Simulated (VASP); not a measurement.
## CsI in VASP 6.6.1, single-point calculation

INCAR

```
EDIFF = 1E-7
NBANDS = 15
GGA = CA
LWAVE = .FALSE.
ENCUT = 520
ISMEAR = 0
IBRION = -1
NSW = 0
LASPH = .TRUE.
ISIF = 2
SIGMA = 0.01
LCHARG = .FALSE.
LREAL = .FALSE.
NELM = 87
PREC = Normal
```

KPOINTS

```
KPOINTS created by Atomic Simulation Environment
0
Gamma
6 6 6
0 0 0
```

POSCAR

```
Cs I
 1.0000000000000000
     0.0000000000000000    3.8932108409122783    3.8932108409122783
     3.8932108409122783   -0.0000000000000000    3.8932108409122783
     3.8932108409122783    3.8932108409122783   -0.0000000000000000
 Cs  I
   1   1
Cartesian
  0.0000000000000000 -0.0000000000000000 -0.0000000000000000
  3.8932108409122783  3.8932108409122783  3.8932108409122783
```

The recommended LDA PAW datasets give the neutral cell 16 valence electrons.

Command

```
mpirun -np 1 vasp_std
```

OSZICAR

```
N       E                     dE             d eps       ncg     rms          rms(c)
DAV:   1     0.858440743445E+02    0.85844E+02   -0.59419E+03   480   0.867E+02
DAV:   2     0.167690754471E+01   -0.84167E+02   -0.75435E+02   712   0.134E+02
DAV:   3    -0.609584820460E+01   -0.77728E+01   -0.77441E+01   620   0.465E+01
DAV:   4    -0.622047954154E+01   -0.12463E+00   -0.12462E+00   618   0.713E+00
DAV:   5    -0.622183269415E+01   -0.13532E-02   -0.13531E-02   664   0.717E-01    0.155E+00
DAV:   6    -0.608041173456E+01    0.14142E+00   -0.13981E-01   564   0.152E+00    0.111E+00
DAV:   7    -0.605359613500E+01    0.26816E-01   -0.85332E-02   592   0.120E+00    0.549E-01
DAV:   8    -0.605556052621E+01   -0.19644E-02   -0.65697E-03   515   0.395E-01    0.765E-02
DAV:   9    -0.605579119528E+01   -0.23067E-03   -0.54026E-04   606   0.120E-01    0.680E-02
DAV:  10    -0.605583417485E+01   -0.42980E-04   -0.86533E-05   529   0.407E-02    0.174E-02
DAV:  11    -0.605583002715E+01    0.41477E-05   -0.43355E-05   571   0.290E-02    0.538E-03
DAV:  12    -0.605583002281E+01    0.43361E-08   -0.38022E-06   578   0.102E-02    0.259E-03
DAV:  13    -0.605583005646E+01   -0.33644E-07   -0.18342E-07   548   0.224E-03
   1 F= -.60558301E+01 E0= -.60558301E+01  d E =-.580369E-15
```

Standard output (part)

```
POSCAR found type information on POSCAR CsI
 POSCAR found :  2 types and       2 ions
 LDA part: xc-table for (Slater(with rela. corr.)+CA(PZ))
 , standard interpolation
 POSCAR, INCAR and KPOINTS ok, starting setup
 WAVECAR not read
 entering main loop
```

From OUTCAR

```
k-points           NKPTS =     16   k-points in BZ     NKDIM =     16   number of bands    NBANDS=     15

   NELECT =      16.0000    total number of electrons

   dimension x,y,z NGX =    32 NGY =   32 NGZ =   32
   dimension x,y,z NGXF=    64 NGYF=   64 NGZF=   64

  energy-cutoff  :      520.00
  volume of cell :      118.02
      direct lattice vectors                 reciprocal lattice vectors
     0.000000000  3.893210841  3.893210841    -0.128428698  0.128428698  0.128428698
     3.893210841  0.000000000  3.893210841     0.128428698 -0.128428698  0.128428698
     3.893210841  3.893210841  0.000000000     0.128428698  0.128428698 -0.128428698

 k-points in reciprocal lattice and weights: KPOINTS created by Atomic Simulation Env
   0.00000000  0.00000000  0.00000000       0.005
   0.16666667  0.00000000  0.00000000       0.037
   0.33333333  0.00000000  0.00000000       0.037
   0.50000000  0.00000000  0.00000000       0.019
   0.16666667  0.16666667  0.00000000       0.028
   0.33333333  0.16666667  0.00000000       0.111
   0.50000000  0.16666667  0.00000000       0.111
  -0.33333333  0.16666667  0.00000000       0.111
   ...

 E-fermi :  -0.8408

 k-point     1 :       0.0000    0.0000    0.0000
  band No.  band energies     occupation
      1     -20.7850      2.00000
      2     -11.1517      2.00000
      3      -7.5819      2.00000
      4      -7.5819      2.00000
      5      -7.5819      2.00000
      6      -0.8914      2.00000
      7      -0.8914      2.00000
      8      -0.8914      2.00000
      9       2.6706      0.00000
     10       4.5773      0.00000
     11       4.5773      0.00000
     12       4.5773      0.00000
     13       5.1865      0.00000
     14       5.1865      0.00000
     15       7.5727      0.00000

 k-point     2 :       0.1667    0.0000    0.0000
  band No.  band energies     occupation
      1     -20.7830      2.00000
      2     -11.1615      2.00000
      3      -7.5830      2.00000
      4      -7.5830      2.00000
      5      -7.5726      2.00000
      6      -1.1519      2.00000
      7      -0.9872      2.00000
      8      -0.9872      2.00000
      9       3.2196      0.00000
     10       4.5318      0.00000
     11       4.8385      0.00000
     12       4.8385      0.00000
     13       5.5633      0.00000
     14       5.5633      0.00000
     15       8.3254      0.00000

 k-point     3 :       0.3333    0.0000    0.0000
  band No.  band energies     occupation
      1     -20.7789      2.00000
      2     -11.1810      2.00000
      3      -7.5850      2.00000
      4      -7.5850      2.00000
      5      -7.5540      2.00000
      6      -1.5603      2.00000
      7      -1.1628      2.00000
      8      -1.1628      2.00000
      9       4.2453      0.00000
     10       4.8122      0.00000
     11       5.5662      0.00000
     12       5.5662      0.00000
     13       6.5116      0.00000
     14       6.5116      0.00000
     15       8.1630      0.00000

 ...

  Total       -0.8825802     -0.8825802     -0.8825802      0.0000000      0.0000000     -0.0000000
  in kB      -11.9814947    -11.9814947    -11.9814947      0.0000000      0.0000000     -0.0000000
  external PRESSURE =     -11.9814947 kB  Pullay stress =       0.0000000 kB

 POSITION                                       TOTAL-FORCE (eV/Angst)
 -----------------------------------------------------------------------------------
      0.00000      0.00000      0.00000         0.000000      0.000000     -0.000000
      3.89321      3.89321      3.89321        -0.000000     -0.000000      0.000000
 -----------------------------------------------------------------------------------
    total drift:                                0.000000     -0.000000     -0.000000

  FREE ENERGIE OF THE ION-ELECTRON SYSTEM (eV)
  ---------------------------------------------------
  free  energy   TOTEN  =        -6.0558300565 eV

  energy  without entropy=       -6.0558300565  energy(sigma->0) =       -6.05583006
```

It converged. Results: gap between bands v and c on the k mesh 3.56 eV; least direct gap on the k mesh 3.56 eV; pressure -1.2 GPa. Band v is the last that the valence electrons fill when counted band by band, and c is the next.

On sound settings LDA gives a gap of 3.56 eV on its mesh and a pressure of -1.2 GPa for the intended cell.

The run took about 14 s on one core of a shared host (Intel Xeon Platinum 8488C) and held 0.17 GiB at most.
